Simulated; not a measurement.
A single layer of LuSI after relaxation:

```
Lu S I
1.0
     4.02585    0.00000    0.00000
    -2.01293    3.48649    0.00000
     0.00000    0.00000   32.00000
Lu S I
1 1 1
Direct
  0.00000 0.00000 0.50973
  0.33333 0.66667 0.54521
  0.66667 0.33333 0.44506
```

Method: DFT PBE+D3(BJ), scalar-relativistic, plane waves, PAW. Plane waves to 420 eV, a k mesh through Γ of 9×9×1 on the computed 3-atom cell and Gaussian smearing (0.02 eV); no spin polarisation. No periodic images along c.

- Band gap on the sampled k points: 3.11 eV
- Least direct gap: 3.78 eV
- Ionisation potential from the Kohn-Sham band edge: 6.79 eV (top face), 5.89 eV (bottom face)
- Electron affinity from the Kohn-Sham band edge: 3.68 eV (top face), 2.78 eV (bottom face)
- Bader charges (e): Lu1 1.87, S2 -1.22, I3 -0.65

Path Γ–M–K–Γ, 16 steps a segment, one row in 2; levels in eV from the Fermi level, bands counted among those of the PAW valence electrons:

```csv
k (1/Å),point,band 22,band 23,band 24,band 25,band 26,band 27
0.000,Γ,-2.37,-1.56,-1.56,2.26,2.26,2.54
0.113,,-2.31,-1.75,-1.61,2.18,2.32,2.70
0.225,,-2.25,-2.18,-1.74,2.03,2.47,2.92
0.338,,-2.77,-2.12,-1.93,1.87,2.68,2.89
0.451,,-2.96,-2.12,-2.11,1.73,2.81,2.91
0.563,,-2.92,-2.26,-2.20,1.62,2.82,3.17
0.676,,-2.89,-2.37,-2.31,1.57,2.97,3.46
0.788,,-2.89,-2.42,-2.39,1.56,3.23,3.76
0.901,M,-2.90,-2.43,-2.42,1.56,3.45,3.62
0.966,,-2.89,-2.54,-2.35,1.59,3.43,3.57
1.031,,-2.91,-2.67,-2.31,1.69,3.34,3.48
1.096,,-3.03,-2.77,-2.27,1.82,3.22,3.38
1.161,,-3.17,-2.81,-2.25,1.95,3.09,3.29
1.226,,-3.25,-2.87,-2.23,2.07,2.98,3.17
1.291,,-3.29,-2.93,-2.21,2.19,2.88,3.05
1.356,,-3.31,-2.99,-2.20,2.31,2.79,2.95
1.421,K,-3.31,-3.02,-2.20,2.37,2.74,2.91
1.551,,-3.31,-2.90,-2.21,2.17,2.81,3.16
1.681,,-3.28,-2.70,-2.23,1.92,2.87,3.61
1.812,,-3.18,-2.55,-2.18,1.79,2.87,3.53
1.942,,-3.00,-2.39,-2.10,1.82,2.75,3.19
2.072,,-2.88,-2.15,-2.05,1.94,2.57,3.02
2.202,,-2.38,-2.17,-1.82,2.06,2.42,2.99
2.332,,-2.29,-1.81,-1.63,2.17,2.32,2.75
2.462,Γ,-2.37,-1.56,-1.56,2.26,2.26,2.54
```

Spin-orbit coupling is left out, which matters for the bands of heavy elements. The sheet is a generated trial structure of the 1T type, which may not exist.

Timing: the PBE+D3(BJ) single point behind this (3 atoms in its input) needed 62 s of wall time on 2 threads of Arm Neoverse V1, with a peak memory of 0.8 GiB. The command was `dft run input.yaml --threads 2 --pin off --max-ram 5632MiB --backend cpu --events-out ev --progress --plain --runs-dir out`. The host was shared, and the program was a development build.
